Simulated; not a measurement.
Pressure against volume in Nb₂O₅

The structure comes from a generated guess, relaxed at this level; another structure or a mixture of phases may lie lower.

Theory: DFT PBE, scalar-relativistic, plane waves, PAW. Cutoff 420 eV, Γ-centred 6×6×8 mesh (7-atom cell), Gaussian smearing of 0.02 eV, no spin polarisation.

```cif
data_structure
_symmetry_space_group_name_H-M 'P 1'
_symmetry_Int_Tables_number 1
_cell_length_a 6.6127
_cell_length_b 6.6127
_cell_length_c 3.8981
_cell_angle_alpha 90.000
_cell_angle_beta 90.000
_cell_angle_gamma 120.000
_cell_volume 147.62
loop_
_atom_site_label
_atom_site_type_symbol
_atom_site_fract_x
_atom_site_fract_y
_atom_site_fract_z
_atom_site_occupancy
Nb1 Nb 0.33333 0.66667 0.50000 1
Nb2 Nb 0.66667 0.33333 0.50000 1
O1 O 0.33333 0.66667 0.00000 1
O2 O 0.00000 0.50000 0.50000 1
O3 O 0.50000 0.50000 0.50000 1
O4 O 0.50000 0.00000 0.50000 1
O5 O 0.66667 0.33333 0.00000 1
```

The cell was set to several volumes, with shape and atoms relaxed at each where symmetry leaves them free. Pressure is positive in compression, and energies count from the lowest row.

```csv
row,V (Å³/atom),P (GPa),ΔE (meV/atom),gap on mesh (eV)
1,18.558,21.76,153.9,2.13
2,19.191,?,?,?
3,19.823,9.18,34.3,1.97
4,20.456,4.23,8.1,1.89
5,21.089,0.00,0.0,1.82
6,21.721,-3.60,7.3,1.74
7,22.354,-6.67,27.7,1.68
8,23.197,-10.07,72.1,1.59
```

Question: Find B = −V·ΔP/ΔV from rows 4 and 6 and from rows 1 and 3, and from the two its slope B′ and its value B0 at zero pressure.

Answer: Rows 4 and 6 give −(20.456 + 21.721)/2 × (-3.60 − (4.23))/(21.721 − 20.456) = 130.5 GPa at a mean pressure of 0.32 GPa. Rows 1 and 3 give −(18.558 + 19.823)/2 × (9.18 − (21.76))/(19.823 − 18.558) = 190.8 GPa at a mean pressure of 15.47 GPa. So B′ = (190.8 − 130.5)/(15.47 − (0.32)) = 3.98 and B0 = 130.5 − 3.98 × (0.32) = 129.2 GPa. A third-order Birch–Murnaghan fit to all the energies gives B0 = 129.7 GPa and B′ = 4.3.

Question: Estimate the pressure and energy of row 2.

Answer: From row 5, V0 = 21.089 × (1 + (0.00)/129.2) = 21.089 Å³/atom. Murnaghan's form P = (B0/B′)·[(V0/V)^B′ − 1] gives (129.2/3.98) × [(21.089/19.191)^3.98 − 1] = 14.79 GPa; the computed pressure is 14.97 GPa, so the estimate is off by -0.18 GPa. The work of compression from row 3, with the mean of the two pressures, gives ΔE = 34.3 + (14.79 + 9.18)/2 × (19.823 − 19.191)/160.2 × 1000 = 81.6 meV/atom (1 eV/Å³ = 160.2 GPa); the computed value is 81.7 meV/atom.

Question: Fit the gap against pressure through the other rows and estimate it at the computed pressure of row 2.

Answer: Over the 7 rows the mean pressure is 2.1186 GPa and the mean gap is 1.831 eV. The sums of products of deviations are S_xx = 703.1 and S_xy = 11.79, so the slope is 11.79/703.1 = 0.01677 (r = 0.99, rms misfit 0.02 eV). At 14.97 GPa the line gives 1.831 + (0.01677) × (14.97 − 2.1186) = 2.05 eV. The computed value is 2.05 eV, so the line is off by 0.00 eV, less than the largest miss among the fitted rows (0.04 eV).

Kohn–Sham gaps at this level usually fall short of measured ones. All volumes keep the k mesh of the relaxed cell. A structure relaxed within its symmetry needn't be a true minimum.

The gap widens steadily on compression through every row. It follows volume almost linearly, so its flattening against pressure mainly reflects the stiffening lattice, and the straight line's exact hit at row 2 owes something to where line and curve cross. In a d⁰ oxide the gap separates filled O 2p from empty Nb 4d states. Shorter Nb–O bonds strengthen the p–d mixing and push the antibonding d levels up, which probably outweighs the band broadening that would close the gap.

The coordinates describe five-coordinate Nb joined only through linear oxygen bridges, a much more open network than the familiar polymorphs, which are built largely from edge- and corner-sharing octahedra. Symmetry fixes every atomic position, so compression must shorten bonds rather than bend bridges. The bulk modulus of 129.2 GPa therefore measures bond stiffness in a constrained framework. If the bridges were free to buckle, the response would probably be softer and the gap could rise more slowly, so neither trend should be carried over to ordinary Nb₂O₅.

Wall time of the runs with 7 atoms in the input, where recorded: PBE cell relaxation, 6.3 s; PBE fixed-volume relaxation (7 runs), 9.7 to 12 s each. They ran on 4 threads of Arm Neoverse V2. Launch command: `dft run input.yaml --threads 4 --pin off --max-ram 8192MiB --backend cpu --events-out ev --progress --plain --runs-dir out`. This isn't a like-for-like benchmark. The hosts were shared with other jobs. The program was a development build.
